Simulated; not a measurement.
Computed with DFT PBE, scalar-relativistic, plane waves, PAW. All cells share a 420 eV cutoff and Γ-centred k meshes spaced at most about 0.3 Å⁻¹ (2π included). No spin polarisation.

Temperature and zero-point effects are left out.

Compare these two cells of Cd2SeS, each relaxed at this level.

A.

Space group P3m1 (No. 156). a = 4.287 Å, b = 4.287 Å, c = 6.999 Å, α = 90.00°, β = 90.00°, γ = 120.00°
```tsv
atom	site	symmetry	x	y	z
Cd	1a	3m.	0.0000	0.0000	0.4891
Cd	1b	3m.	0.3333	0.6667	0.0105
Se	1b	3m.	0.3333	0.6667	0.6264
S	1a	3m.	0.0000	0.0000	0.1220
```

B.

Space group R3m:H (No. 160). a = 4.284 Å, b = 4.284 Å, c = 21.015 Å, α = 90.00°, β = 90.00°, γ = 120.00°
```tsv
atom	site	symmetry	x	y	z
Cd	3a	3m	0.6667	0.3333	0.3300
Cd	3a	3m	0.3333	0.6667	0.1702
Se	3a	3m	0.0000	0.0000	0.1242
S	3a	3m	0.3333	0.6667	0.2923
```

Task: Which form is favoured at zero pressure, and by what margin per atom?

Result: They are level within the accuracy (under 1 meV/atom apart). A has Se and S ordered on wurtzite sites, space group P3m1 (No. 156), 27.8 Å³/atom and a gap of 0.68 eV on its mesh; B has Se and S ordered on zinc blende sites, space group R3m (No. 160), 27.8 Å³/atom and a gap of 0.62 eV. In A, Cd on its first site is surrounded by 1 S at 2.57 Å and 3 Se at 2.65 Å; around Se lie 4 Cd at 2.65–2.69 Å; S has 4 Cd at 2.57–2.60 Å; 1 more site not described. In B, Cd on its first site has 3 S at 2.60 Å and 1 Se at 2.68 Å; Se is surrounded by 4 Cd at 2.66–2.68 Å; S is surrounded by 4 Cd at 2.57–2.60 Å; 1 more site not described. Origin: A, reached from a Materials Project cell; B, invented. Shaken at random and relaxed again, A came back. Shaken at random and relaxed again, B came back. Checks on A: no imaginary mode on a 2×2×1 q mesh. Checks on B: no imaginary mode on a 2×2×2 q mesh.

Kohn–Sham gaps at this level usually fall short of measured ones.
